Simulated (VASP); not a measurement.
# Zn (an interface model): single point with PBE

Crystal: Zn (an interface model).

```
Zn
1.0
     2.68593    0.00000    0.00000
    -1.34297    2.32608    0.00000
     0.00000    0.00000   29.52474
Zn
12
Cartesian
  0.0000 0.0000 0.0000
  0.0000 1.5507 2.4604
  0.0000 0.0000 4.9208
  0.0000 1.5507 7.3812
  1.3430 0.7754 9.8416
  0.0000 0.0000 12.3020
  1.3430 0.7754 14.7624
  0.0000 0.0000 17.2228
  0.0000 1.5507 19.6832
  1.3430 0.7754 22.1436
  0.0000 1.5507 24.6039
  1.3430 0.7754 27.0643
```

The cell was built by a generator and needn't be a form met in nature.

| Item | Value |
| --- | --- |
| Program | VASP 6.6.1 |
| Task | single point |
| Functional | PBE |
| Potentials or basis | VASP PAW PBE potentials, release 64 (Zn) |
| Cutoff | 520 eV |
| k mesh | 20 × 20 × 3 |
| Occupations | methfessel-paxton, width 0.1 eV |
| Spin | no spin polarisation |
| Dipole correction | no |
| Further INCAR settings | ALGO = Normal; EDIFF = 1e-06; NBANDS = 84 |

| Property | Result |
| --- | --- |
| Pressure | -0.6 GPa |
| Largest force | 0.026 eV/Å |
| Band gap on the k mesh | none (metal or under the smearing width) |

Forces in eV/Å, atoms in the order of the input:
```
Zn   0.000  0.000  0.021
Zn   0.000  0.000  0.026
Zn   0.000  0.000 -0.026
Zn   0.000  0.000 -0.021
Zn   0.000  0.000  0.021
Zn   0.000  0.000  0.026
Zn   0.000  0.000 -0.026
Zn   0.000  0.000 -0.021
Zn   0.000  0.000  0.021
Zn   0.000  0.000  0.026
Zn   0.000  0.000 -0.026
Zn   0.000  0.000 -0.021
```

Levels at points of the mesh, in eV from the Fermi level:
```csv
k point,band 69,band 70,band 71,band 72,band 73,band 74,band 75,band 76
"(0.00, 0.00, 0.00)",-6.67,-5.16,-5.16,-3.48,-2.86,-0.80,-0.80,1.86
"(0.50, 0.00, 0.00)",-2.06,-1.75,-1.43,-1.43,-0.37,-0.37,0.27,0.84
```

It took 6.8 min on 4 MPI ranks on Intel(R) Xeon(R) Platinum 8559C (Emerald Rapids), on a shared host, peak memory 1.1 GiB a rank.
